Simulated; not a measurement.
The calculation used an electronic-structure code, DFT PBE, scalar-relativistic, plane waves, PAW. All cells share a 420 eV cutoff and Γ-centred k meshes spaced about 0.3 Å⁻¹ or finer (0.25 for metals, 2π included). No spin polarisation.

Temperature and zero-point effects are left out.

Compare these two cells of Sn₄Bi₂O, each relaxed at this level.

A. Space group P4/nmm (No. 129), tetragonal, a = 3.814 Å, c = 25.752 Å. Sn on its first site has 4 O at 2.25 Å, 4 Sn at 3.59 Å, 4 Sn at 3.81 Å and 4 Bi at 3.90 Å; Sn on its second site is surrounded by 4 Bi at 3.24 Å, 4 Sn at 3.28 Å, 4 Sn at 3.81 Å and 1 Bi at 4.10 Å; around Sn on its third site lie 4 Sn at 3.28 Å, 5 Bi at 3.51–3.66 Å, 4 Sn at 3.81 Å and 1 Sn at 4.21 Å; around Bi on its first site lie 4 Sn at 3.24 Å, 1 Sn at 3.66 Å, 4 Bi at 3.81 Å and 4 Sn at 3.90 Å; O is surrounded by 4 Sn at 2.25 Å and 4 O at 2.70 Å; 2 more sites not described.

B. Space group I4/mmm (No. 139), tetragonal, a = 4.862 Å, c = 16.479 Å. Around Sn on a site of symmetry mmm lie 2 O at 2.43 Å and 4 Bi at 3.38 Å; around Sn on a site of symmetry 4mm lie 1 O at 2.61 Å and 5 Bi at 3.28–3.45 Å; Bi is surrounded by 9 Sn at 3.28–3.45 Å; O is surrounded by 4 Sn at 2.43 Å and 2 Sn at 2.61 Å.

**Question.** Which is lower in energy, and by how much?

**Answer.** A is lower, by 106 meV/atom. A has space group P4/nmm (No. 129), 26.8 Å³/atom and no gap on its mesh; B has space group I4/mmm (No. 139), 27.8 Å³/atom and no gap. Counting Bi or Sn atoms around O (for each partner element, those within 1.25 times its shortest distance or 1.15 times the sum of covalent radii, where it is the nearest in units of that sum or under 1.3; the shortest distance is added where it exceeds 1.18 times the sum of covalent radii), A has O 4 and B has O 6 from 2.4 Å. The denser one is the lower, and pressure would at first widen the difference. Both come from trial cells of a structure search.

Spin–orbit coupling, which can matter for Bi, is left out. Cells relaxed within their symmetry can be saddle points.

Cost: of two of the runs behind this (PBE cell relaxation; inputs of 7 to 14 atoms), the shorter needed 5.7 min of wall time and the longer 10 min, on one thread of Arm Neoverse V2. Launch command: `dft run input.yaml --threads 1 --pin off --max-ram 2560MiB --backend cpu --events-out ev --progress --plain --runs-dir out`. The hosts were shared with other jobs. The program was a development build.
